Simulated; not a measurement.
Below is a relaxed structure of C2N3. The cell was found from a proposed guess, not taken from experiment.

Theory: DFT PBE, scalar-relativistic, plane waves, PAW. Cutoff 420 eV, Γ-centred mesh, Gaussian smearing, no spin polarisation.

```
C N
1.0
     7.19245    0.00000    0.00000
    -3.59623    6.22885    0.00000
     0.00000    0.00000    7.85514
C N
4 6
Cartesian
  0.0000 4.1526 0.6873
  0.0000 4.1526 7.1678
  3.5962 2.0763 0.6873
  3.5962 2.0763 7.1678
  0.0000 0.0000 4.4784
  0.0000 0.0000 3.3767
  0.0000 4.1526 1.8542
  0.0000 4.1526 6.0010
  3.5962 2.0763 1.8542
  3.5962 2.0763 6.0010
```

Energies over the elements count from the elements' standard structures at the same level (N₂ as a molecule), with no fitted energy shifts.

**Question.** Find its symmetry and describe it.

**Answer.** P6/mmm (No. 191). Conventional cell: a = 7.192 Å, c = 7.855 Å. Around C lie 1 N at 1.17 Å and 1 C at 1.37 Å; N on a site of symmetry 6mm has 1 N at 1.10 Å; N on a site of symmetry 3m has 1 C at 1.17 Å.

**Question.** What is its formation energy per atom?

**Answer.** +0.592 eV/atom. A positive value: parting into the elements would lower its energy.

**Question.** Is it a metal?

**Answer.** No, the gap on the 6×6×4 mesh is 5.24 eV.

The last run used a 6×6×4 mesh (in the run's order of axes) for its 10-atom cell and Gaussian smearing of 0.02 eV. No dispersion correction is applied, so the spacing and binding between layers, chains or molecules are poorly described. Kohn–Sham gaps at this level usually fall short of measured ones. The reference form of C is held partly by dispersion forces, which this level lacks. A later test with randomly moved atoms led to a structure 30 meV/atom lower, so this end is a saddle point or a shallow minimum. Another cell of the same search, in C2, lies 30 meV/atom lower, so this cell isn't the stable form at this level.

Cost: 4 of the runs behind this (PBE cell relaxation; inputs of 10 atoms) needed 37 s to 8.4 min of wall time each, on 1 to 4 threads of AMD EPYC (Zen 3). Launch command of the longest: `dft run input.yaml --threads 1 --pin off --max-ram 2560MiB --backend cpu --events-out ev --progress --plain --runs-dir out`. The hosts were shared, and the program was a development build.
